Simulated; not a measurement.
Two states of VClO

```xyz
6
Lattice="3.7719 -0.0555 0.0118 -0.0485 3.3009 -0.0238 0.0248 -0.0571 8.0123" Properties=species:S:1:pos:R:3 pbc="T T T"
V     0.0784    1.5740    1.0014
V     1.8127    3.1578    7.1483
Cl    3.7034    0.0830    2.6335
Cl    1.7725    1.6214    5.5108
O     3.7536   -0.0816    7.5198
O     1.9630    1.5364    0.4386
```

Single point with PBE, with U_eff = 5.74 eV on V d (atomic projectors). Cutoff 420 eV, PAW datasets, 5×6×3 (shifted by 0.5, 0, 0.5 steps) k mesh, fermi-dirac filling (width 0.1 eV).

State A: V1 up, V2 up (collinear spin). State B: V1 up, V2 down (collinear spin).

Task: Compare the two self-consistent states.

Result: State A is lower by 1.8 meV an atom at zero smearing.

```json
{"state": "A", "free energy (meV/atom)": "0.0", "largest moment in a small sphere (μB)": "1.60", "net moment (μB/cell)": "4.00", "gap on mesh (eV)": "1.19", "pressure (GPa)": "11.7", "largest force (eV/Å)": "2.83"}
{"state": "B", "free energy (meV/atom)": "1.8", "largest moment in a small sphere (μB)": "1.57", "net moment (μB/cell)": "0.00", "gap on mesh (eV)": "1.27", "pressure (GPa)": "11.6", "largest force (eV/Å)": "2.85"}
```

Origin: a strained cell with displaced atoms, so it need not be a known compound. Caveats: an odd or shifted mesh can miss the band edges, so this level's true gap may be smaller; atoms or cell far from equilibrium.

Of two timed runs behind this (inputs of 6 atoms), the shorter took 82 s of wall time and the longer 91 s, on one thread (processor not recorded). The program was a development build.
